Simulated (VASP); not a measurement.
# ZrH6 (Pm-3m) in VASP: further runs

One crystal, ZrH6, is run at these levels: PBE; tasks: single point, relaxation of cell and atoms.

All numbers are computed with VASP 6.6.1; they aren't measurements. Logs are shortened: lines on timing, memory, paths and dates and some standing lists are left out, and cuts for length are marked.

## (1) The cell of the first run

Symmetry: Pm-3m, No. 221, cubic system. Conventional cell: a = 3.369 Å, b = 3.369 Å, c = 3.369 Å, α = 90.00°, β = 90.00°, γ = 90.00°. Zr (site symmetry m-3m) is surrounded by 24 H at 2.44 Å. Around H (site symmetry 4mm) lie 1 H at 1.02 Å.

The cell was built by a generator and needn't be a form met in nature.

## (2) Single point, PBE (species swapped into the CeB6 type (Pm-3m, No. 221))

File INCAR:

```
ALGO = Fast ; EDIFF = 1E-7
ENCUT = 520 ; GGA = PE
ISIF = 2 ; ISMEAR = 0
LASPH = True ; LCHARG = False
LREAL = False ; LWAVE = False
NBANDS = 18 ; NELM = 100
PREC = Accurate ; SIGMA = 0.1
```

File KPOINTS:

```
k-points
0
Gamma
  12 12 12
```

File POSCAR:

```
ZrH6
1.0
    3.3688542471      0.0000000000      0.0000000000
    0.0000000000      3.3688542471      0.0000000000
    0.0000000000      0.0000000000      3.3688542471
Zr H
1 6
Direct
    0.5000000000      0.5000000000      0.5000000000
    0.0000000000      0.0000000000      0.6511375877
    0.0000000000      0.0000000000      0.3488624123
    0.0000000000      0.6511375877      0.0000000000
    0.0000000000      0.3488624123      0.0000000000
    0.3488624123      0.0000000000      0.0000000000
    0.6511375877      0.0000000000      0.0000000000
```

Potentials or basis: VASP PAW PBE potentials, release 64 (Zr_sv, H).

Launch:

```sh
$ cat potpaw_PBE.64/Zr_sv/POTCAR potpaw_PBE.64/H/POTCAR > POTCAR
$ mpirun -np 1 vasp_std > vasp.out
```

OUTCAR:

```text
EDIFF = 1E-7
   ENCUT = 520
   GGA = PE
   ISIF = 2
   ISMEAR = 0
   LASPH = True
   LREAL = False
   NELM = 100
   PREC = Accurate

 ion  position               nearest neighbor table
   1  0.500  0.500  0.500-
   2  0.000  0.000  0.651-
   3  0.000  0.000  0.349-
   4  0.000  0.651  0.000-
   5  0.000  0.349  0.000-
   6  0.349  0.000  0.000-
   7  0.651  0.000  0.000-

  LATTYP: Found a simple cubic cell.
 ALAT       =     3.3688542471

  Lattice vectors:

 A1 = (   3.3688542471,   0.0000000000,   0.0000000000)
 A2 = (   0.0000000000,   3.3688542471,   0.0000000000)
 A3 = (   0.0000000000,   0.0000000000,   3.3688542471)

Analysis of symmetry for initial positions (statically):
=====================================================================
 Subroutine PRICEL returns:
 Original cell was already a primitive cell.

 Routine SETGRP: Setting up the symmetry group for a
 simple cubic supercell.

 Subroutine GETGRP returns: Found 48 space group operations
 (whereof 48 operations were pure point group operations)
 out of a pool of 48 trial point group operations.

The static configuration has the point symmetry O_h .

Analysis of symmetry for dynamics (positions and initial velocities):
=====================================================================
 Subroutine PRICEL returns:
 Original cell was already a primitive cell.

 Routine SETGRP: Setting up the symmetry group for a
 simple cubic supercell.

 Subroutine GETGRP returns: Found 48 space group operations
 (whereof 48 operations were pure point group operations)
 out of a pool of 48 trial point group operations.

The dynamic configuration has the point symmetry O_h .

 Subroutine INISYM returns: Found 48 space group operations
 (whereof 48 operations are pure point group operations),
 and found     1 'primitive' translations

----------------------------------------------------------------------------------------

                                     Primitive cell

  volume of cell :      38.2337

  direct lattice vectors                    reciprocal lattice vectors
     3.368854247  0.000000000  0.000000000     0.296836825  0.000000000  0.000000000
     0.000000000  3.368854247  0.000000000     0.000000000  0.296836825  0.000000000
     0.000000000  0.000000000  3.368854247     0.000000000  0.000000000  0.296836825

  length of vectors
     3.368854247  3.368854247  3.368854247     0.296836825  0.296836825  0.296836825

  position of ions in fractional coordinates (direct lattice)
     0.500000000  0.500000000  0.500000000
     0.000000000  0.000000000  0.651137588
     0.000000000  0.000000000  0.348862412
     0.000000000  0.651137588  0.000000000
     0.000000000  0.348862412  0.000000000
     0.348862412  0.000000000  0.000000000
     0.651137588  0.000000000  0.000000000

  ion indices of the primitive-cell ions
   primitive index   ion index
                 1           1
                 2           2
                 3           3
                 4           4
                 5           5
                 6           6
                 7           7

----------------------------------------------------------------------------------------

 KPOINTS: k-points

Automatic generation of k-mesh.
 Grid dimensions read from file:
 generate k-points for:   12   12   12

 Generating k-lattice:

  Cartesian coordinates                     Fractional coordinates (reciprocal lattice)
     0.024736402  0.000000000  0.000000000     0.083333333  0.000000000  0.000000000
     0.000000000  0.024736402  0.000000000     0.000000000  0.083333333  0.000000000
     0.000000000  0.000000000  0.024736402     0.000000000  0.000000000  0.083333333

  Length of vectors
     0.024736402  0.024736402  0.024736402

  Shift w.r.t. Gamma in fractional coordinates (k-lattice)
     0.000000000  0.000000000  0.000000000

 Subroutine IBZKPT returns following result:
 ===========================================

 Found     84 irreducible k-points:

 Following reciprocal coordinates:
            Coordinates               Weight
[... 45 lines left out ...]
 fundamental gap:      0.0283354943
 Fermi energy:         7.9952313904

 k-point     1 :       0.0000    0.0000    0.0000
  band No.  band energies     occupation
      1     -41.7210      2.00000
      2     -19.6368      2.00000
      3     -19.6368      2.00000
      4     -19.6368      2.00000
      5      -6.2956      2.00000
      6       1.6157      2.00000
[... 10 lines left out ...]
     17      20.7384      0.00000
     18      20.7384      0.00000

 k-point     2 :       0.0833    0.0000    0.0000
  band No.  band energies     occupation
      1     -41.7190      2.00000
      2     -19.6654      2.00000
      3     -19.6344      2.00000
      4     -19.6344      2.00000
      5      -6.1978      2.00000
      6       1.4599      2.00000
[... 10 lines left out ...]
     17      20.8265      0.00000
     18      20.8560      0.00000

 k-point     3 :       0.1667    0.0000    0.0000
  band No.  band energies     occupation
      1     -41.7138      2.00000
      2     -19.7428      2.00000
      3     -19.6278      2.00000
      4     -19.6278      2.00000
      5      -5.9121      2.00000
      6       0.9852      2.00000
[... 10 lines left out ...]
     17      20.1335      0.00000
     18      20.3754      0.00000

 k-point     4 :       0.2500    0.0000    0.0000
  band No.  band energies     occupation
      1     -41.7066      2.00000
      2     -19.8464      2.00000
      3     -19.6189      2.00000
      4     -19.6189      2.00000
      5      -5.4608      2.00000
      6       0.2351      2.00000
[... 375 lines left out ...]
      4     -19.5845      2.00000
      5      -3.6198      2.00000
      6      -1.2084      2.00000
[... 10 lines left out ...]
     17      17.7977      0.00000
     18      18.5303      0.00000

 k-point    23 :       0.3333    0.3333    0.0000
  band No.  band energies     occupation
      1     -41.6787      2.00000
      2     -19.9050      2.00000
      3     -19.8862      2.00000
      4     -19.5848      2.00000
      5      -3.9309      2.00000
      6       0.0347      2.00000
[... 10 lines left out ...]
     17      18.4889      0.00000
     18      18.8454      0.00000

 k-point    24 :       0.4167    0.3333    0.0000
  band No.  band energies     occupation
      1     -41.6736      2.00000
      2     -19.9633      2.00000
      3     -19.8824      2.00000
      4     -19.5786      2.00000
      5      -3.5723      2.00000
      6      -0.5512      2.00000
[... 10 lines left out ...]
     17      17.7671      0.00000
     18      18.4445      0.00000

 [... further k-points ...]

------------------------ aborting loop because EDIFF is reached ----------------------------------------

  FORCE on cell =-STRESS in cart. coord.  units (eV):
  Direction    XX          YY          ZZ          XY          YZ          ZX
  --------------------------------------------------------------------------------------
  -------------------------------------------------------------------------------------
  Total       -0.0601698     -0.0601698     -0.0601698      0.0000000      0.0000000      0.0000000
  in kB       -2.5214037     -2.5214037     -2.5214037      0.0000000      0.0000000      0.0000000
  external PRESSURE =      -2.5214037 kB  Pullay stress =       0.0000000 kB

 VOLUME and BASIS-vectors are now :
 -----------------------------------------------------------------------------
  energy-cutoff  :      520.00
  volume of cell :       38.23
      direct lattice vectors                 reciprocal lattice vectors
     3.368854247  0.000000000  0.000000000     0.296836825  0.000000000  0.000000000
     0.000000000  3.368854247  0.000000000     0.000000000  0.296836825  0.000000000
     0.000000000  0.000000000  3.368854247     0.000000000  0.000000000  0.296836825

 POSITION                                       TOTAL-FORCE (eV/Angst)
 -----------------------------------------------------------------------------------
      1.68443      1.68443      1.68443         0.000000      0.000000      0.000000
      0.00000      0.00000      2.19359         0.000000      0.000000     -0.003048
      0.00000      0.00000      1.17527        -0.000000     -0.000000      0.003048
      0.00000      2.19359      0.00000        -0.000000     -0.003048     -0.000000
      0.00000      1.17527      0.00000         0.000000      0.003048      0.000000
      1.17527      0.00000      0.00000         0.003048     -0.000000      0.000000
      2.19359      0.00000      0.00000        -0.003048      0.000000     -0.000000
 -----------------------------------------------------------------------------------
    total drift:                                0.000000      0.000000      0.000000

  FREE ENERGIE OF THE ION-ELECTRON SYSTEM (eV)
  ---------------------------------------------------
  free  energy   TOTEN  =       -25.1085076767 eV

  energy  without entropy=      -25.1034377908  energy(sigma->0) =      -25.10597273
```

Run time: 54 s. Hardware: 1 thread of AMD EPYC 9R45 (Zen 5), shared host; peak memory 0.15 GiB.

Results:

```
Free energy            : -25.1085 eV
Pressure               : -0.3 GPa
Largest force          : 0.003 eV/Å
Band gap on the k mesh : none (metal or under the smearing width)
```

Forces in eV/Å, atoms in the order of the input:
```
Zr   0.000  0.000  0.000
H    0.000  0.000 -0.003
H    0.000  0.000  0.003
H    0.000 -0.003  0.000
H    0.000  0.003  0.000
H    0.003  0.000  0.000
H   -0.003  0.000  0.000
```

## (3) Relaxation of cell and atoms, PBE (species swapped into the CeB6 type (Pm-3m, No. 221))

File INCAR:

```
ALGO = Normal
EDIFF = 1E-6
EDIFFG = -0.01
ENCUT = 600
GGA = PE
IBRION = 2
ISIF = 3
ISMEAR = 0
LASPH = T
LCHARG = F
LREAL = F
LWAVE = F
NELM = 80
NSW = 100
PREC = Accurate
SIGMA = 0.1
```

KPOINTS is that of step 2.

File POSCAR:

```
ZrH6
1.0
    3.3648574466      0.0000000000      0.0000000000
    0.0000000000      3.3648574466      0.0000000000
    0.0000000000      0.0000000000      3.3648574466
Zr H
1 6
Direct
    0.5000000000      0.5000000000      0.5000000000
    0.0000000000      0.0000000000      0.6523924298
    0.0000000000      0.0000000000      0.3476075702
    0.0000000000      0.6523924298      0.0000000000
    0.0000000000      0.3476075702      0.0000000000
    0.3476075702      0.0000000000      0.0000000000
    0.6523924298      0.0000000000      0.0000000000
```

Potentials or basis: VASP PAW PBE potentials, release 64 (Zr_sv, H).

Launch:

```sh
$ cat potpaw_PBE.64/Zr_sv/POTCAR potpaw_PBE.64/H/POTCAR > POTCAR
$ mpirun -np 1 vasp_std > vasp.out
```

It took 40 s on 1 thread of AMD EPYC 9R45 (Zen 5), shared host; peak memory 0.16 GiB.

Results (log left out):

```yaml
Free_energy: -25.1106 eV
Relaxed_volume: 5.45 Å³/atom
Relaxed_cell: a = 3.365 Å, b = 3.365 Å, c = 3.365 Å, α = 90.00°, β = 90.00°, γ = 90.00°
Space_group_after_relaxing_to_0.05_Å: Pm-3m (No. 221)
Energy_gained_by_relaxing: 0.0 meV/atom
Ionic_steps: 3
Pressure_after_relaxing: 0.2 GPa
Band_gap_on_the_k_mesh: none (metal or under the smearing width)
```

The path:
| step | energy change (eV) | largest force (eV/Å) | pressure (GPa) | volume (Å³) |
| --- | --- | --- | --- | --- |
| 1 | 0.0000 | 0.0196 | 0.02 | 38.10 |
| 2 | -0.0001 | 0.0143 | 0.09 | 38.10 |
| 3 | -0.0002 | 0.0016 | 0.25 | 38.12 |

Final structure:
```xyz
7
Lattice="3.3654 0.0000 0.0000 0.0000 3.3654 0.0000 0.0000 0.0000 3.3654" Properties=species:S:1:pos:R:3 pbc="T T T"
Zr    1.6827    1.6827    1.6827
H     3.3654    0.0000    2.1918
H     0.0000    0.0000    1.1736
H     0.0000    2.1918    0.0000
H     0.0000    1.1736    3.3654
H     1.1736    0.0000    0.0000
H     2.1918    0.0000    0.0000
```

Levels at points of the mesh, in eV from the Fermi level:
```
           k point  band 6  band 7  band 8  band 9  band 10  band 11  band 12  band 13
(0.00, 0.00, 0.00)   -6.39   -6.39    0.98    0.98     0.98     1.84     1.84     2.20
(0.50, 0.00, 0.00)   -9.91   -4.80   -1.87   -1.39    -1.39     2.48     3.16     4.15
(0.50, 0.50, 0.00)   -8.35   -8.35   -2.58    0.28     0.28     0.94     2.73     3.62
(0.50, 0.50, 0.50)   -9.21   -9.21   -6.22    2.70     2.70     2.70     3.80     3.80
```

## (4) Single point, PBE (species swapped into the CeB6 type (Pm-3m, No. 221))

File INCAR:

```
PREC = Accurate ; ENCUT = 520
EDIFF = 1E-7 ; ISMEAR = 0
SIGMA = 0.1 ; LREAL = F
LASPH = T ; NELM = 80
ALGO = Normal ; ISIF = 2
LWAVE = F ; LCHARG = T
GGA = PE ; LELF = T
LVHAR = T ; NBANDS = 18
```

File KPOINTS:

```
regular mesh
0
Gamma
  4 4 4
```

File POSCAR:

```
ZrH6
1.0
    3.3764379873      0.0000000000      0.0000000000
    0.0000000000      3.3764379873      0.0000000000
    0.0000000000      0.0000000000      3.3764379873
Zr H
1 6
Direct
    0.5000000000      0.5000000000      0.5000000000
    0.0000000000      0.0000000000      0.6521002153
    0.0000000000      0.0000000000      0.3478997847
    0.0000000000      0.6521002153      0.0000000000
    0.0000000000      0.3478997847      0.0000000000
    0.3478997847      0.0000000000      0.0000000000
    0.6521002153      0.0000000000      0.0000000000
```

Launch:

```sh
$ cat potpaw_PBE.64/Zr_sv/POTCAR potpaw_PBE.64/H/POTCAR > POTCAR
$ mpirun -np 1 vasp_std > vasp.out
```

Wall time 6.5 s (1 thread of AMD EPYC 9R45 (Zen 5), shared host); peak memory 0.12 GiB.

Results (log left out):

```yaml
Free_energy: -24.7902 eV
Pressure: -0.2 GPa
Largest_force: 0.009 eV/Å
Band_gap_on_the_k_mesh: none (metal or under the smearing width)
```

Forces on the atoms (eV/Å):
```
Zr   0.000  0.000  0.000
H    0.000  0.000 -0.009
H    0.000  0.000  0.009
H    0.000 -0.009  0.000
H    0.000  0.009  0.000
H    0.009  0.000  0.000
H   -0.009  0.000  0.000
```

Levels at points of the mesh, in eV from the Fermi level:
```tsv
k point	band 7	band 8	band 9	band 10	band 11	band 12
(0.00, 0.00, 0.00)	-6.18	1.05	1.05	1.05	2.06	2.06
(0.50, 0.00, 0.00)	-4.65	-1.58	-1.19	-1.19	2.76	3.41
(0.50, 0.50, 0.00)	-8.19	-2.32	0.54	0.54	1.00	2.75
(0.50, 0.50, 0.50)	-9.02	-6.17	2.86	2.86	2.86	4.08
```

Caveat: the k mesh is coarse (spacing up to 0.47 Å⁻¹), so the values aren't converged.

## (5) Relaxation of cell and atoms, PBE (species swapped into the CeB6 type (Pm-3m, No. 221))

File INCAR:

```
PREC     = Accurate       # precision mode
ENCUT    = 600            # plane-wave cutoff, eV
EDIFF    = 1E-7           # SCF threshold, eV
ISMEAR   = 0              # smearing method
SIGMA    = 0.1            # smearing width, eV
LREAL    = False          # projectors in reciprocal space
LASPH    = True           # aspherical terms in the spheres
NELM     = 60             # most SCF steps
ALGO     = Fast           # electronic algorithm
ISIF     = 3              # what is computed and relaxed
LWAVE    = False          # write WAVECAR
LCHARG   = False          # write CHGCAR
GGA      = PE             # functional
IBRION   = 2              # ionic algorithm
NSW      = 90             # ionic steps
EDIFFG   = -0.04          # ionic threshold
```

KPOINTS is that of step 4.

File POSCAR:

```
ZrH6
1.0
    3.8707293200      0.0000000000      0.0000000000
    0.0000000000      3.8707293200      0.0000000000
    0.0000000000      0.0000000000      3.8707293200
Zr H
1 6
Direct
    0.5000000000      0.5000000000      0.5000000000
    0.0000000000      0.0000000000      0.6992950400
    0.0000000000      0.0000000000      0.3007049600
    0.0000000000      0.6992950400      0.0000000000
    0.0000000000      0.3007049600      0.0000000000
    0.3007049600      0.0000000000      0.0000000000
    0.6992950400      0.0000000000      0.0000000000
```

Launch:

```sh
$ cat potpaw_PBE.64/Zr_sv/POTCAR potpaw_PBE.64/H/POTCAR > POTCAR
$ mpirun -np 1 vasp_std > vasp.out
```

Run time: 1.9 min. Hardware: 1 thread of AMD EPYC 9R45 (Zen 5), shared host; peak memory 0.15 GiB.

The run converged. Its results:

| Item | Value |
| --- | --- |
| Free energy | -24.7950 eV |
| Relaxed volume | 5.46 Å³/atom |
| Relaxed cell | a = 3.368 Å, b = 3.368 Å, c = 3.368 Å, α = 90.00°, β = 90.00°, γ = 90.00° |
| Space group after relaxing (to 0.05 Å) | Pm-3m (No. 221) |
| Energy gained by relaxing | 347.4 meV/atom |
| Ionic steps | 9 |
| Pressure after relaxing | 0.6 GPa |
| Largest force after relaxing | 0.012 eV/Å |
| Band gap on the k mesh | none (metal or under the smearing width) |

Forces on the atoms (eV/Å):
```
Zr   0.000  0.000  0.000
H    0.000  0.000 -0.012
H    0.000  0.000  0.012
H    0.000 -0.012  0.000
H    0.000  0.012  0.000
H    0.012  0.000  0.000
H   -0.012  0.000  0.000
```

The path:
```tsv
step	energy change (eV)	largest force (eV/Å)	pressure (GPa)	volume (Å³)
1	0.0000	0.2517	-23.39	57.99
2	-1.3340	0.3528	-19.55	48.42
3	-2.1267	0.4141	-7.91	40.10
4	-0.2636	0.5148	77.62	26.43
5	-2.1977	0.4316	-2.11	37.86
6	-2.2065	0.4382	0.98	36.91
7	-2.2714	0.3861	1.40	36.78
8	-2.3958	0.0380	5.39	36.38
9	-2.4319	0.0120	0.64	38.22
```

Final structure:
```cif
data_structure
_symmetry_space_group_name_H-M 'P 1'
_symmetry_Int_Tables_number 1
_cell_length_a 3.3685
_cell_length_b 3.3685
_cell_length_c 3.3685
_cell_angle_alpha 90.000
_cell_angle_beta 90.000
_cell_angle_gamma 90.000
_cell_volume 38.22
loop_
_atom_site_label
_atom_site_type_symbol
_atom_site_fract_x
_atom_site_fract_y
_atom_site_fract_z
_atom_site_occupancy
Zr1 Zr 0.50000 0.50000 0.50000 1
H1 H 0.00000 0.00000 0.65293 1
H2 H 0.00000 0.00000 0.34707 1
H3 H 0.00000 0.65293 0.00000 1
H4 H 0.00000 0.34707 0.00000 1
H5 H 0.34707 0.00000 0.00000 1
H6 H 0.65293 0.00000 0.00000 1
```

Levels at points of the mesh, in eV from the Fermi level:
| k point | band 5 | band 6 | band 7 | band 8 | band 9 | band 10 | band 11 | band 12 | band 13 |
| --- | --- | --- | --- | --- | --- | --- | --- | --- | --- |
| (0.00, 0.00, 0.00) | -14.19 | -6.17 | -6.17 | 1.02 | 1.02 | 1.02 | 2.49 | 2.49 | 2.52 |
| (0.50, 0.00, 0.00) | -11.86 | -9.73 | -4.61 | -1.59 | -1.21 | -1.21 | 2.78 | 3.46 | 4.20 |
| (0.50, 0.50, 0.00) | -11.04 | -8.19 | -8.19 | -2.33 | 0.54 | 0.54 | 0.98 | 2.71 | 3.93 |
| (0.50, 0.50, 0.50) | -9.04 | -9.04 | -9.04 | -6.26 | 2.89 | 2.89 | 2.89 | 4.11 | 4.11 |

Caveat: the k mesh is coarse (spacing up to 0.41 Å⁻¹), so the values aren't converged; the volume moved by over 15 % at a fixed basis, so the end points are rough.

## (6) Overview

```tsv
task	cell	k mesh	cutoff (eV)	mesh quality	gap on the mesh (eV)	pressure (GPa)	largest force (eV/Å)
single point	species swapped into the CeB6 type (Pm-3m, No. 221)	12 × 12 × 12	520	not flagged	none	-0.3	-
relaxation of cell and atoms	relaxed from: species swapped into the CeB6 type (Pm-3m, No. 221)	12 × 12 × 12	600	not flagged	none	0.2	-
single point	species swapped into the CeB6 type (Pm-3m, No. 221)	4 × 4 × 4	520	coarse	none	-0.2	0.01
relaxation of cell and atoms	relaxed from: species swapped into the CeB6 type (Pm-3m, No. 221)	4 × 4 × 4	600	coarse	none	0.6	0.01
```

Alike in all rows: level PBE; potentials or basis VASP PAW PBE potentials, release 64 (Zr_sv, H); no spin polarisation; smearing gaussian 0.1 eV.

Caveats: some runs use coarse meshes; the volume moved by over 15 % at a fixed basis, so the end points are rough (some runs).

Absolute energies hang on the potentials; compare differences alone.
